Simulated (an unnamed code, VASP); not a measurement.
Ni in VASP and in the unnamed code

Contents of INCAR:

```
ALGO = Normal
EDIFF = 1E-6
ENCUT = 520
GGA = RP
ISIF = 2
ISMEAR = -1
LASPH = T
LCHARG = F
LREAL = F
LWAVE = F
NBANDS = 17
NELM = 60
PREC = Accurate
SIGMA = 0.1
```

The input KPOINTS:

```
k-points
0
Gamma
  16 16 9
```

The input POSCAR:

```
Ni
1.0
    2.4727340508      0.0000000000      0.0000000000
   -1.2363670254      2.1414505048      0.0000000000
    0.0000000000      0.0000000000      4.0646867471
Ni
2
Direct
    0.3333333333      0.6666666667      0.2500000000
    0.6666666667      0.3333333333      0.7500000000
```

Input for the unnamed code:

```yaml
crystal:
  lattice:
    - [2.4727340508, 0.0, 0.0]
    - [-1.2363670254, 2.1414505048, 0.0]
    - [0.0, 0.0, 4.0646867471]
  atoms:
    - { symbol: Ni, position: [0.3333333333, 0.6666666667, 0.25] }
    - { symbol: Ni, position: [0.6666666667, 0.3333333333, 0.75] }
hamiltonian:
  xc: rpbe
  pseudopotentials:
    kind: paw
    paw:
      Ni: "pseudopotentials/Ni.paw"
basis:
  ecutwfc: 420
  fft_grid_basis: typed
kpoints:
  mp_grid: { grid: [16, 16, 9], shift: [0, 0, 0] }
magnetization:
  spin_polarized: false
scf:
  occupations: { method: fermi_dirac, width: 0.1 }
  lower_state_search: "off"
output:
  stress: true
```

Alike in both runs: task single point; functional RPBE; k mesh 16 × 16 × 9; occupations fermi-dirac, width 0.1 eV; no spin polarisation.

|  | VASP | unnamed code |
| --- | --- | --- |
| version | VASP 6.6.1 | unnamed code |
| potentials or method | VASP PAW PBE potentials, release 64 (Ni) | plane waves (420 eV) with PAW, scalar-relativistic |
| plane-wave cutoff (eV) | 520 | 420 |
| valence electrons in the cell | 20 | 36 |

VASP gave:

```
pressure (GPa)                                  : 8.4
largest component of the traceless stress (GPa) : 0.05
```

Task: What did the unnamed code give for the same quantities?

Result: Pressure (GPa): 8.1; largest component of the traceless stress (GPa): 0.00.

The two sets of potentials don't hold the same shells in valence.

Caveats: the PAW data sets were made with another functional, which shifts forces and pressure a little (VASP); the run has no spin polarisation. Spin polarisation is off, so any magnetic state and its effect on volume and gap are missing.

How long it took:

|  | VASP | unnamed code |
| --- | --- | --- |
| wall time | not given | 1.4 s |
| run on | 1 core | 2 threads |
| processor | AMD EPYC 9R45 (Zen 5) | Arm Neoverse V2 |
| launch command | `mpirun -np 1 vasp_std > vasp.out` | not recorded |

Each time is that of a single run on a host shared with other jobs, which can slow it. A run may also have computed things that aren't shown. The unnamed code was a development build. These times show the scale of the cost.
